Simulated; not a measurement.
The calculation used an electronic-structure code, DFT PBE, scalar-relativistic, plane waves, PAW. All cells share a 420 eV cutoff and Γ-centred k meshes spaced at most about 0.3 Å⁻¹ (about 0.25 or finer for metals, 2π included). Spin is collinear.

Each guess is relaxed in cell and atoms at zero pressure, on a coarse mesh first where it starts far from rest and then on a converged one. The steps can't lower the symmetry of the start, but it can rise. Energies are static (0 K, no zero-point motion).

Two unrelaxed guesses for TiMoSe3:

A. (collinear spin from parallel moments)

```yaml
crystal:
  lattice:
    - [4.63221, 0.00000, 0.00000]
    - [0.00000, 4.63221, 0.00000]
    - [0.00000, 0.00000, 4.63221]
  atoms:
    - { symbol: Ti, position: [0.00000, 0.00000, 0.00000] }
    - { symbol: Mo, position: [0.50000, 0.50000, 0.50000] }
    - { symbol: Se, position: [0.50000, 0.50000, 0.00000] }
    - { symbol: Se, position: [0.00000, 0.50000, 0.50000] }
    - { symbol: Se, position: [0.50000, 0.00000, 0.50000] }
```

B. (collinear spin from parallel moments)

```yaml
crystal:
  lattice:
    - [4.93213, 0.00000, 0.00000]
    - [0.00000, 4.93213, 0.00000]
    - [0.00000, 0.00000, 4.93213]
  atoms:
    - { symbol: Ti, position: [0.50000, 0.50000, 0.50000] }
    - { symbol: Mo, position: [0.00000, 0.00000, 0.00000] }
    - { symbol: Se, position: [0.50000, 0.00000, 0.00000] }
    - { symbol: Se, position: [0.00000, 0.50000, 0.00000] }
    - { symbol: Se, position: [0.00000, 0.00000, 0.50000] }
```

Question: Do they relax into the same structure? If not, which is lower?

Answer: Yes. Both fall into one structure. A: Pm-3m at 19.9 Å³/atom → Pm-3m (cubic perovskite type) at 23.9 Å³/atom; B: Pm-3m at 24.0 Å³/atom → Pm-3m (cubic perovskite type) at 23.9 Å³/atom. Conventional cell: a = 4.929 Å. Ti is surrounded by 12 Se at 3.49 Å; Mo has 6 Se at 2.46 Å; Se has 2 Mo at 2.46 Å, 4 Ti at 3.49 Å and 8 Se at 3.49 Å.

```
CELL_PARAMETERS angstrom
4.92891 0.00000 0.00000
0.00000 4.92891 0.00000
0.00000 0.00000 4.92891
ATOMIC_POSITIONS crystal
Ti 0.00000 0.00000 0.00000
Mo 0.50000 0.50000 0.50000
Se 0.50000 0.50000 0.00000
Se 0.00000 0.50000 0.50000
Se 0.50000 0.00000 0.50000
```

Ends held by symmetry can be saddle points. This end isn't the lowest form computed: that has space group P-1 (No. 2) and lies 1.02 eV/atom below it. Even the lowest of the cells shown lies +0.32 eV/atom against the elements. Another magnetic order may lie lower. Some candidate types were left out of the draw beforehand, so a known form may be missing.
